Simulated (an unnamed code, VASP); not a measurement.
## MgSb: VASP beside the unnamed code

```
Mg Sb
1.0
     0.00000    3.00801    3.00801
     3.00801    0.00000    3.00801
     3.00801    3.00801    0.00000
Mg Sb
1 1
Cartesian
  0.0000 0.0000 0.0000
  3.0080 3.0080 3.0080
```

The cell was built by a generator and needn't be a form met in nature.

Alike in both runs: task single point; functional PBE; k mesh 5 × 5 × 5; occupations methfessel-paxton of order 1, width 0.0731 eV; no spin polarisation.

```csv
,VASP,unnamed code
version,VASP 6.6.1,unnamed code
potentials or method,"VASP PAW PBE potentials, release 64 (Mg, Sb)",PAW plane waves
plane-wave cutoff (eV),520,420
valence electrons in the cell,7,25
```

|  | VASP | unnamed code | unnamed code less VASP |
| --- | --- | --- | --- |
| gap on the k mesh at the Fermi level (eV) | none | none | - |
| pressure (GPa) | -1.6 | -1.6 | +0.03 |

A gap of «none» marks a metal or a gap that the smearing closes. The two sets of potentials don't hold the same shells in valence.

Caveats: the k mesh is coarse (spacing up to 0.36 Å⁻¹), so the values aren't converged. The runs have no spin-orbit coupling, so splittings on Sb are missing.
